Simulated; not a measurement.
PbFBr as a Janus 1T monolayer, relaxed with r2SCAN. The sheet's in-plane cell has a = 4.137 Å, b = 4.137 Å (γ = 120.0°), and its outermost atoms lie 2.59 Å apart along the normal. Around Pb lie 3 F at 2.50 Å and 3 Br at 3.01 Å; around F lie 3 Pb at 2.50 Å; around Br lie 3 Pb at 3.01 Å.

```xyz
3
Lattice="4.1367 0.0000 0.0000 -2.0684 3.5825 0.0000 0.0000 0.0000 29.3377" Properties=species:S:1:pos:R:3 pbc="T T F"
Pb    0.0000    0.0000    9.3619
F     0.0000    2.3883   10.1150
Br    2.0684    1.1942    7.5231
```
Two periodic directions, a and b.

4 runs of the program on this cell differ in the functional (and in the settings that go with it). Levels are in eV from each run's valence top; v1 is the last filled band, c1 the first empty one.

Run A, mean stress -1.7 N/m (compression positive):

| point | v5 | v3 | v1 | c1 | c2 | c3 |
| --- | --- | --- | --- | --- | --- | --- |
| Γ | -2.68 | -0.27 | -0.21 | 3.33 | 5.94 | 5.94 |
| M | -3.09 | -0.93 | -0.34 | 4.10 | 4.93 | 6.50 |
| K | -2.64 | -1.20 | 0.00 | 4.89 | 5.10 | 5.49 |

Run B, mean stress 0.0 N/m (compression positive):

| point | v5 | v3 | v1 | c1 | c2 | c3 |
| --- | --- | --- | --- | --- | --- | --- |
| Γ | -2.83 | -0.30 | -0.30 | 3.89 | 6.56 | 6.57 |
| M | -3.17 | -1.03 | -0.33 | 4.68 | 5.42 | 7.13 |
| K | -2.78 | -1.30 | 0.00 | 5.50 | 5.59 | 6.06 |

Run C, mean stress -0.1 N/m (compression positive):

| point | v5 | v3 | v1 | c1 | c2 | c3 |
| --- | --- | --- | --- | --- | --- | --- |
| Γ | -3.14 | -0.30 | -0.28 | 4.51 | 6.99 | 7.27 |
| M | -3.43 | -1.08 | -0.34 | 5.32 | 6.07 | 7.84 |
| K | -3.08 | -1.38 | 0.00 | 6.16 | 6.26 | 6.74 |

Run D, mean stress +0.8 N/m (compression positive):

| point | v5 | v3 | v1 | c1 | c2 | c3 |
| --- | --- | --- | --- | --- | --- | --- |
| Γ | -2.67 | -0.30 | -0.26 | 3.44 | 6.07 | 6.07 |
| M | -3.06 | -0.97 | -0.33 | 4.22 | 5.01 | 6.62 |
| K | -2.63 | -1.22 | 0.00 | 5.00 | 5.16 | 5.62 |

Task: Match the runs to LDA, PBE, r2SCAN, r2SCANh.

Result: A is LDA, B is r2SCAN, C is r2SCANh, D is PBE. In order of the gap: LDA 3.33, PBE 3.44, r2SCAN 3.89, r2SCANh 4.51 eV.

Simulation only: spin-unpolarised, and no claim that this is the phase found in nature.

Spin-orbit coupling is left out; in compounds of Pb, Bi, Tl or Hg it can lower a gap by up to about 1 eV, split its edges or invert the bands.

The program warns that its thresholds are loose for a hybrid's stress.

The meshes of the hybrids are coarse, so their gaps aren't converged to the digits shown.

For some runs the program warns that the potential is rough where the density is thin, which bears on empty states near the vacuum.

Wall times with 3 atoms in the input: LDA single point, 4.5 s; PBE band structure, 6.5 s; r2SCAN single point, 13 s; r2SCAN relaxation, 20 s; PBE relaxation, 34 s; r2SCANh single point, 3.1 min. They ran on 4 threads of Arm Neoverse V2. Launch command: `dft run input.yaml --threads 4 --pin off --max-ram 5529MiB --backend cpu --events-out ev --progress --plain --runs-dir out`. Each time covers all that its run computed. The hosts were shared, and the program was a development build.
